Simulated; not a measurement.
# SnO (zincblende type): a single-point run

Wanted: a converged single-point run for SnO (zincblende type), and a check of what comes out. The structure is shown as the input types it.

Method: DFT, PBE, all-electron PAW with datasets made for the crystal, scalar-relativistic.

**1. The structure to begin with**

The structure is cubic, space group F-43m (No. 216). The conventional cell has a = 5.547 Å, b = 5.547 Å, c = 5.547 Å, α = 90.00°, β = 90.00°, γ = 90.00°. Sn (site symmetry -43m) is surrounded by 4 O at 2.40 Å. O (site symmetry -43m) has 4 Sn at 2.40 Å as nearest neighbours.

As a file:

```cif
data_structure
_symmetry_space_group_name_H-M 'P 1'
_symmetry_Int_Tables_number 1
_cell_length_a 3.9225
_cell_length_b 3.9225
_cell_length_c 3.9225
_cell_angle_alpha 60.000
_cell_angle_beta 60.000
_cell_angle_gamma 60.000
_cell_volume 42.67
loop_
_atom_site_label
_atom_site_type_symbol
_atom_site_fract_x
_atom_site_fract_y
_atom_site_fract_z
_atom_site_occupancy
Sn1 Sn 0.00000 0.00000 0.00000 1
O1 O 0.25000 0.25000 0.25000 1
```

**2. The run**

Contents of input.yaml:

```yaml
crystal:
  lattice:
    - [0.0, 2.773619277, 2.773619277]
    - [2.773619277, 0.0, 2.773619277]
    - [2.773619277, 2.773619277, 0.0]
  atoms:
    - { symbol: Sn, position: [0.0, 0.0, 0.0] }
    - { symbol: O, position: [0.25, 0.25, 0.25] }
kpoints:
  mp_grid: { grid: [1, 1, 1] }
scf:
  occupations: { method: fermi_dirac, width: 0.08 }
  max_iter: 80
hamiltonian:
  xc: pbe
  pseudopotentials: { kind: all_electron, datasets: crystal }
output:
  forces: true
  stress: true
  eigenvalues: true
  efg: { contact_densities: true }
```

Started as:

```bash
$ dft run input.yaml --threads 1 --pin off --max-ram 2048MiB --backend cpu --events-out ev --progress --plain --runs-dir out
```

What happens when this is run?

This run ends as converged, with warnings (crystal datasets made, gradients without spin orbit). Convergence says nothing about whether the input makes sense.

In the input, kpoints.mp_grid.grid is [1, 1, 1]. The zone is sampled at a single point, which suits only large cells or molecules.

To check: set kpoints.mp_grid.grid to [12, 12, 12].

Of two timed runs behind this (inputs of 2 atoms), the shorter took 2.3 s of wall time and the longer 13 s, on one thread of Arm Neoverse V1. The hosts were shared with other jobs. The program was a development build.
